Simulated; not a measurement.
## CdI$_{2}$: relaxation

input.yaml:

```yaml
crystal:
  lattice:
    - [4.301995, 0.0, 0.0]
    - [-2.150998, 3.72564, 0.0]
    - [-2.150998, 1.24188, 6.503276]
  atoms:
    - { symbol: Cd, position: [0.0, 0.0, 0.0] }
    - { symbol: I, position: [0.25, 0.75, 0.75] }
    - { symbol: I, position: [0.75, 0.25, 0.25] }
  symmetry: { tolerance: 0.0003 }
kpoints:
  mp_grid: { grid: [6, 6, 6], shift: [0, 0, 0] }
magnetization:
  noncollinear: true
  spin_orbit: true
scf:
  occupations: { method: gaussian, width: 0.0186 }
  lower_state_search: "off"
hamiltonian:
  pseudopotentials: { kind: paw_fr }
  xc: pbe
basis:
  ecutwfc: 420
  fft_grid_basis: typed
relax:
  max_steps: 80
output:
  forces: true
  stress: true
  eigenvalues: true
  bader: true
  populations: true
  elf: true
  write_potential: true
  volumetric_format: npy
  dos:
    e_range: [-12, 8]
    de: 0.05
    projected: { site_lists: { Cd: [Cd], I: [I] } }
    method: { smearing: { sigma: 0.1, scheme: gaussian } }
checkpoint:
  read: saved_state
```

The command:

```bash
dft run input.yaml --threads 2 --pin off --max-ram 2560MiB --backend cpu --events-out ev --progress --plain --runs-dir out
```

Origin of the cell: a known structure type with other elements, at an estimated volume, so it need not be a known compound.

The saved state is a converged single point of the same cell.

Steps:

| step | ΔF (meV/atom) | max force component (eV/Å) | SCF iterations | step was |
| --- | --- | --- | --- | --- |
| 1 | 0.0 | 0.343 | 5 | accepted |
| 2 | 2.4 | 0.390 | 5 | rejected |
| 3 | -6.3 | 0.029 | 7 | accepted |
| 4 | -6.4 | 0.000 | 5 | accepted |

The starting structure.

Space group R-3m (No. 166); the run's cell has a = 4.302 Å, b = 4.302 Å, c = 6.961 Å, α = 72.00°, β = 108.00°, γ = 120.00°. Shortest distances: Cd–I 2.97 Å.

The relaxed structure.

Space group R-3m (No. 166); the run's cell has a = 4.302 Å, b = 4.302 Å, c = 6.961 Å, α = 72.00°, β = 108.00°, γ = 120.00°. Shortest distances: Cd–I 3.00 Å.

```yaml
crystal:
  lattice:
    - [4.30200, 0.00000, 0.00000]
    - [-2.15100, 3.72564, 0.00000]
    - [-2.15100, 1.24188, 6.50328]
  atoms:
    - { symbol: Cd, position: [0.00000, 0.00000, 0.00000] }
    - { symbol: I, position: [0.24712, 0.75288, 0.74135] }
    - { symbol: I, position: [0.75288, 0.24712, 0.25865] }
```

```yaml
Free_energy_lowered_by: 6.4 meV/atom
Final_pressure: 1.95 GPa
Relaxation_steps_listed: 4
Gap_on_the_mesh: 1.65 eV
```

Caveats: the SCF threshold is looser than advised for a stress; the relaxation held the start's symmetry, so the end may be a saddle point.

It ran for 2.8 min on 2 threads of Arm Neoverse N1 (shared host), peak memory 0.8 GiB, from a saved density.
